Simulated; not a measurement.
An unnamed-code input:

```yaml
crystal:
  lattice:
    - [-1.6188655558, 1.6188655558, 1.6188655558]
    - [1.6188655558, -1.6188655558, 1.6188655558]
    - [1.6188655558, 1.6188655558, -1.6188655558]
  atoms:
    - { symbol: Al, position: [0.0, 0.0, 0.0] }
hamiltonian:
  xc: hse06
  pseudopotentials:
    kind: paw
    paw:
      Al: "pseudopotentials/Al.paw"
basis:
  ecutwfc: 420
  fft_grid_basis: typed
kpoints:
  mp_grid: { grid: [7, 7, 7], shift: [0, 0, 0] }
magnetization:
  spin_polarized: false
scf:
  occupations: { method: fermi_dirac, width: 0.1 }
```

Terminal output

```
Engine: dft, aarch64-unknown-linux-gnu
Pseudopotentials: kind: paw
Pseudopotential: Al, paw, valence charge 3, recommended cutoff 420 eV (normal) 
Functional definition: HSE06
  parameter a = 0.25
  parameter omega = 0.11/bohr
  exchange = pbe_x - a*pbe_x_sr(omega) + a*exact_x_sr(omega)
  correlation = pbe_c
Crystal: 1 atoms, lattice volume = 16.970 Å³
Basis set: ecut = 420 eV, 321 PW (Γ)
Bands: 6, of which v1, the nominal top of the filled ones, is band 2 counted from 1 (1 counted from 0)
Symmetry: 48 space group operations
Space group: Im-3m (ITA 229), of the structure as read, at distance tolerance 2.6e-5 Å
k-points: 20 of 343
Non-local potential: Al, projectors of the file, l = 0: 2, l = 1: 2, l = 2: 1
PAW form: soft (Blöchl's): semilocal exchange-correlation on the pseudo side does not see the compensation charge
PAW frozen core: Al, regenerated for the run's functional, and the local potential with it (the file was generated under x = pbe(κ = 0.804, μ = 0.2195149727645171), c = pbe(β = 0.06672455060314922))
PAW one-centre angular grid: Al, 110 points (default); XC on 64 Gauss nodes
Initial density: superposition of atomic densities (neutral atoms: chi_scale 0, normalization atom), corrected by the library's trained network
Initial wavefunctions: pseudopotential atomic-orbital guess
Functional: x = pbe(κ = 0.804, μ = 0.2195149727645171), c = pbe(β = 0.06672455060314922), warm-up for x = pbe(κ = 0.804, μ = 0.2195149727645171) + 0.25 (exact − pbe) at short range (hse, ω = 0.20786987370883472 Å⁻¹), c = pbe(β = 0.06672455060314922); HSE06 as pw.x's `hse` composes it (authors' and Libxc's form: `xc: wpbeh`)
SCF iter   1: F=—  HF=-537.389767 eV  |F-HF|=—  |Δ(HF+E_count)|=         —  Δρ=1.43e-3  dr2=3.71e-4  ethr=1.77e-3  ⟨swp⟩=6.5  Hψ=610  notcnv=0
SCF iter   2: F=—  HF=-537.389689 eV  |F-HF|=—  |Δ(HF+E_count)|=   7.77e-5  Δρ=6.66e-4  dr2=7.88e-5  ethr=1.24e-5  ⟨swp⟩=2.4  Hψ=172  notcnv=0  defer=1
iter 3 solved again at ethr=1.22e-10 eV; its pass at ethr=2.63e-6 eV (dr2=3.65e-9 eV) is discarded
SCF iter   3: F=—  HF=-537.389674 eV  |F-HF|=—  |Δ(HF+E_count)|=   1.57e-5  Δρ=1.81e-5  dr2=3.28e-8  ethr=1.22e-10  ⟨swp⟩=5.8  Hψ=422  notcnv=0
eigensolver tolerance schedule calibrated: the retry pair's looser diagonalisation under-reported the residual by θ = 0.89 (0.21/decade); ethr = c·dr2/N_el runs at the constant in force after the calibration composes with the one it found (an armed cap, an earlier calibration), c = 2.4e-2
SCF iter   4: F=-537.389674 eV  HF=-537.389674 eV  |F-HF|=1.20e-9  |Δ(HF+E_count)|=   1.47e-8  Δρ=2.95e-6  dr2=5.10e-10  ethr=1.22e-10  ⟨swp⟩=3.2  Hψ=193  notcnv=0
SCF 1 converged in 4 iterations: F = -537.389674 eV  dr2 = 5.10e-10
Initial density: handed on by an earlier stage of this run
Initial wavefunctions: those handed on with the density
Functional: x = pbe(κ = 0.804, μ = 0.2195149727645171) + 0.25 (exact − pbe) at short range (hse, ω = 0.20786987370883472 Å⁻¹), c = pbe(β = 0.06672455060314922); HSE06 as pw.x's `hse` composes it (authors' and Libxc's form: `xc: wpbeh`)
Exchange kernel: α = 0.2500, screened, ω = 0.2079 Å⁻¹, Wigner–Seitz truncation, v(0) = 1044.2178 eV·Å³, q-mesh 7×7×7, nearest image of the exchange supercell L = 19.63 Å, pair-density grid 12×12×12, without the augmentation charges, whose exchange is taken in its separable form by FFT convolution over the k-point mesh (sized by the pseudopotential files, 16×16×16 at the most), smooth part of the exact exchange by density-matrix convolution
Frozen-core exchange: fock
iter 1 solved again at ethr=3.92e-6 eV; its pass at ethr=1.00e-1 eV (dr2=4.94e-4 eV) is discarded
SCF iter   1: F=—  HF=-537.719868 eV  |F-HF|=—  |Δ(HF+E_count)|=         —  Δρ=1.63e-3  dr2=5.88e-4  ethr=3.92e-6  ⟨swp⟩=5.2  Hψ=716  notcnv=0
SCF iter   2: F=—  HF=-537.719447 eV  |F-HF|=—  |Δ(HF+E_count)|=   4.21e-4  Δρ=6.90e-4  dr2=1.50e-4  ethr=3.92e-6  ⟨swp⟩=2.5  Hψ=172  notcnv=0
SCF iter   3: F=—  HF=-537.719356 eV  |F-HF|=—  |Δ(HF+E_count)|=   9.18e-5  Δρ=5.04e-5  dr2=3.02e-5  ethr=7.62e-7  ⟨swp⟩=3.8  Hψ=202  notcnv=0
SCF iter   4: F=—  HF=-537.719636 eV  |F-HF|=—  |Δ(HF+E_count)|=   2.80e-4  Δρ=1.58e-4  dr2=5.12e-6  ethr=2.48e-9  ⟨swp⟩=5.0  Hψ=417  notcnv=0
SCF iter   5: F=—  HF=-537.719633 eV  |F-HF|=—  |Δ(HF+E_count)|=   2.84e-6  Δρ=5.97e-6  dr2=5.30e-7  ethr=2.48e-9  ⟨swp⟩=4.0  Hψ=224  notcnv=0
SCF iter   6: F=-537.719636 eV  HF=-537.719636 eV  |F-HF|=4.09e-8  |Δ(HF+E_count)|=   3.46e-6  Δρ=1.95e-5  dr2=8.63e-8  ethr=3.86e-11  ⟨swp⟩=5.2  Hψ=420  notcnv=0
SCF 2 converged in 6 iterations: F = -537.719636 eV  dr2 = 8.63e-8
hybrid outer 1: dexx = +3.057e-4 eV, tail = 3.27e-7 eV
Exchange kernel: α = 0.2500, screened, ω = 0.2079 Å⁻¹, Wigner–Seitz truncation, v(0) = 1044.2178 eV·Å³, q-mesh 7×7×7, nearest image of the exchange supercell L = 19.63 Å, pair-density grid 12×12×12, without the augmentation charges, whose exchange is taken in its separable form by FFT convolution over the k-point mesh (sized by the pseudopotential files, 16×16×16 at the most), smooth part of the exact exchange by density-matrix convolution
Frozen-core exchange: fock
SCF iter   1: F=—  HF=-537.719637 eV  |F-HF|=—  |Δ(HF+E_count)|=         —  Δρ=2.12e-5  dr2=8.23e-8  ethr=5.45e-8  ⟨swp⟩=2.6  Hψ=255  notcnv=0
iter 2 solved again at ethr=5.42e-12 eV; its pass at ethr=2.74e-9 eV (dr2=1.62e-10 eV) is discarded
SCF iter   2: F=-537.719637 eV  HF=-537.719637 eV  |F-HF|=2.97e-11  |Δ(HF+E_count)|=   3.96e-8  Δρ=1.79e-6  dr2=2.74e-10  ethr=5.42e-12  ⟨swp⟩=4.5  Hψ=423  notcnv=0
SCF 3 converged in 2 iterations: F = -537.719637 eV  dr2 = 2.74e-10
hybrid outer 2: dexx = +7.002e-10 eV, tail = 6.14e-10 eV, Δε = 5.75e-4 eV (about 4.15e-5 eV left of the loop's levels)
hybrid SCF converged: 2 outer / 8 inner (+4 warm-up), last move |dexx| = 7.00e-10 eV, tail = 6.14e-10 eV
Stability not checked: this state was not tested for a lower state beside it, because the functional holds exact exchange (a hybrid, or Hartree-Fock), whose exchange loop this test does not read (fock_operator; see scf.lower_state_search)
Free energy (F): -537.719637 eV
Frozen-core exchange: fock
Harris-Foulkes:  -537.719637 eV  (|F-HF|=2.97e-11)
Internal energy: -537.702898 eV  (E = F + TS)
E sigma→0 (E₀):  -537.711267 eV
Entropy (-TS):   -0.016738 eV (-16.738 meV/atom)
Fermi energy:    7.688569 eV
--- Per-component energies (eV) ---
  E_band       = 8.213109
  E_kinetic    = 22.396828
  E_local      = 9.681597  (includes V_loc(G=0)·N_el)
  E_nonlocal   = 10.056310
  E_hartree    = 0.064874
  E_xc         = -32.553903
  E_vxc        = -23.803993  (∫ρ·V_xc dr)
  E_exx        = -3.320206  (= α·E_x^exact, valence–valence)
  E_paw        = -471.149666  (= ΣΔE_a)
  E_vpaw       = -3.606967  (= ΣTr[D̂ρ^β])
  E_aug_tail   = -0.000002  (compensation charges beyond the density's cutoff)
  E_ewald      = -72.833881
  E_core_change = -0.044848  (= ΣΔE_core)
  E_smearing   = -0.016738  (= −TS)
  E_closure    = -0.000000  (closes the sum)
  Σ components = -537.719637   (vs F -537.719637, Δ=0.00e0)
--- Band table (eV; the first three rows and the last of 20) ---
  k-point 0: bands = ["-4.7939", "21.6412", "21.6412", "21.6412"]
  k-point 1: bands = ["-4.1497", "16.9565", "19.4267", "19.9145"]
  k-point 2: bands = ["-2.2216", "10.9153", "17.5401", "17.8299"]
  k-point 19: bands = ["6.6059", "10.0529", "10.0529", "11.2708"]
  guard bands above this table: 2 of the run's 6 bands. The solve was not asked for them (output.publish_guard_bands: true or output.eigenvalues: true publishes all)
```

Launched by

```sh
dft run input.yaml --threads 4 --pin off --max-ram 8192MiB --backend cpu --events-out ev --progress --plain --runs-dir out
```

On 4 threads of Arm Neoverse V2 (shared host) this took about 1.9 s of wall time and 4.9 s of CPU time, with 0.54 GiB at the peak.
